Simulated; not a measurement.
# MgO: the change of energy over elements and pressure with volume per atom

Density functional energy, stress (positive in compression), forces and moments (in spheres) of a cell at fixed atoms, energy at zero smearing over the elements' standard states in the same functional; plane waves with PAW datasets, Gamma-centred k mesh. The results are calculated, by an electronic-structure code.

Cell of the first row (space group F-43m, No. 216):
```
MgO
1.0
      0.0000     2.2100     2.2100
      2.2100     0.0000     2.2100
      2.2100     2.2100     0.0000
Mg O
1 1
Direct
  0.00000 0.00000 0.00000
  0.25000 0.25000 0.25000
```

Settings of every row: functional PBE; dispersion none; spin none; wave cutoff 420 eV; k mesh 8x8x8; occupations gaussian; smearing width 0.02 eV.

Limits: the cell comes from a prototype or a list of computed structures and needn't be the stable phase.

```
row  volume per atom (Å³)  energy over elements (eV/atom)  pressure (GPa)
  1                10.794                          -2.506           18.89
  2                11.162                         -2.5424           13.03
  3                 11.53                         -2.5664               8
  4                11.898                         -2.5798             3.7
  5                12.634                               ?               ?
  6                13.002                         -2.5697           -5.92
  7                13.492                         -2.5467           -8.98
```

Question: what energy over elements and pressure should row 5 give?

Worked fit of energy over elements. Take u = (V_r/V)^(2/3) − 1 with V_r = 11.714 Å³ an atom, which is twice the finite (Eulerian) strain; such expansions in the strain, on which the Birch-Murnaghan equation of state is built, carry the rest volume and the bulk modulus. The shown rows have u = 0.05604, 0.0327, 0.01061, -0.01034, -0.06718, -0.08991. Least squares give energy over elements = −2.57433 + 0.6335 × u + 10.462 × u² eV/atom; a straight line predicts inner rows, each left out in turn, worse (root mean square 0.021 against 4.9e-05 eV/atom). All shown rows lie on it to the printed digit. Its lowest point lies at u = -0.0303, or V = 12.27 Å³ an atom, and the curvature there gives the bulk modulus at fixed shape and fractions, B = (4/9)(1 + u)² E″(u)/V = 114 GPa. The withheld row has u = -0.04916, so the fit gives −2.57433 + 0.6335 × (-0.04916) + 10.462 × (-0.04916)² = -2.5802 eV/atom.

The calculation gave -2.5802 eV/atom. The fit meets it to the printed digit.

Worked fit of pressure. Take u = (V_r/V)^(2/3) − 1 with V_r = 11.714 Å³ an atom, which is twice the finite (Eulerian) strain; such expansions in the strain, on which the Birch-Murnaghan equation of state is built, carry the rest volume and the bulk modulus. The shown rows have u = 0.05604, 0.0327, 0.01061, -0.01034, -0.06718, -0.08991. Least squares give pressure = 5.769 + 205.48 × u + 492 × u² + 348 × u³ GPa; a parabola predicts inner rows, each left out in turn, worse (root mean square 0.04 against 0.0064 GPa). All shown rows lie on it to the printed digit. The pressure vanishes at u = -0.0302, or V = 12.27 Å³ an atom, and there the bulk modulus at fixed shape and fractions is B = −V dP/dV = (2/3)(1 + u) dP/du = 114 GPa. The withheld row has u = -0.04916, so the fit gives 5.769 + 205.48 × (-0.04916) + 492 × (-0.04916)² + 348 × (-0.04916)³ = -3.18 GPa.

The calculation gave -3.18 GPa. The fit meets it to the printed digit.

Time and hardware: 7 timed runs behind this (PBE single point; inputs of 2 atoms) took 0.98 to 1.3 s of wall time each (median 1 s), on one thread of Arm Neoverse V1. Launch command: `dft run input.yaml --threads 1 --pin off --max-ram 2048MiB --backend cpu --events-out ev --progress --plain --runs-dir out`. The hosts were shared, and the program was a development build.
